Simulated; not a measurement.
This guess for Ta3GeMo is about to be relaxed.

```yaml
crystal:
  lattice:
    - [4.81000, -4.81000, 0.00000]
    - [4.81000, 4.81000, 0.00000]
    - [0.00000, 0.00000, 3.61000]
  atoms:
    - { symbol: Ta, position: [0.18100, 0.81900, 0.50000] }
    - { symbol: Ta, position: [0.81900, 0.18100, 0.50000] }
    - { symbol: Ta, position: [0.68100, 0.68100, 0.50000] }
    - { symbol: Ta, position: [0.31900, 0.31900, 0.50000] }
    - { symbol: Ta, position: [0.50000, 0.00000, 0.00000] }
    - { symbol: Ta, position: [0.00000, 0.50000, 0.00000] }
    - { symbol: Ge, position: [0.37000, 0.63000, 0.00000] }
    - { symbol: Ge, position: [0.63000, 0.37000, 0.00000] }
    - { symbol: Mo, position: [0.86500, 0.86500, 0.00000] }
    - { symbol: Mo, position: [0.13500, 0.13500, 0.00000] }
```

Computed with DFT PBE, scalar-relativistic, plane waves, PAW. Cutoff 420 eV, Gaussian smearing, Γ-centred meshes. Cell and atoms relax first on a coarse mesh, the cell is then made exact in the group found at 0.06 to 0.08 Å, and last on a converged mesh; the steps can't lower the symmetry of their start. No spin polarisation.

A guess keeps its type if space group and coordination stay and the shape of the cell changes little (axis ratios within about 15 %, angles within 6°); the volume may change.

Question: Does this structure survive the relaxation?

Answer: It keeps its type. The symmetry stays Cmmm (No. 65). The volume per atom grows by 5.1 %, from 16.7 to 17.6 Å³. The shortest distance goes from 2.50 Å (Ge–Ge) to 2.61 Å (Ta–Ge). Counting neighbours within 15 % of an atom's shortest distance, the start has Ge 9, Mo 9, Ta 4/6 and the end Ge 9, Mo 9, Ta 4/6.

The zero of energy is the elements' standard structures at the same level; no fitted shifts are applied.

Question: At what energy does it end?

Answer: +0.05 eV/atom. A positive value: parting into the elements would lower its energy.

The last run used a 6×6×10 mesh (in the run's order of axes) for its 10-atom cell and Gaussian smearing of 0.10 eV. Spin–orbit coupling, which can matter for Ta, is left out. A structure relaxed within its symmetry needn't be a true minimum. Another cell of the same search, in P4/mmm, lies 231 meV/atom lower, so this cell isn't the stable form at this level.

In counts of neighbours, a slash parts the counts of unlike sites.

Wall time of the runs with 10 atoms in the input, where recorded: PBE single point, 91 s; PBE cell relaxation (3 runs), 94 s to 8.2 min each. They ran on one thread of Intel Xeon at 2.7 GHz. Launch command: `dft run input.yaml --threads 1 --pin off --max-ram 2560MiB --backend cpu --events-out ev --progress --plain --runs-dir out`. The times give a sense of scale, and aren't a controlled comparison. The hosts were shared, and the program was a development build.
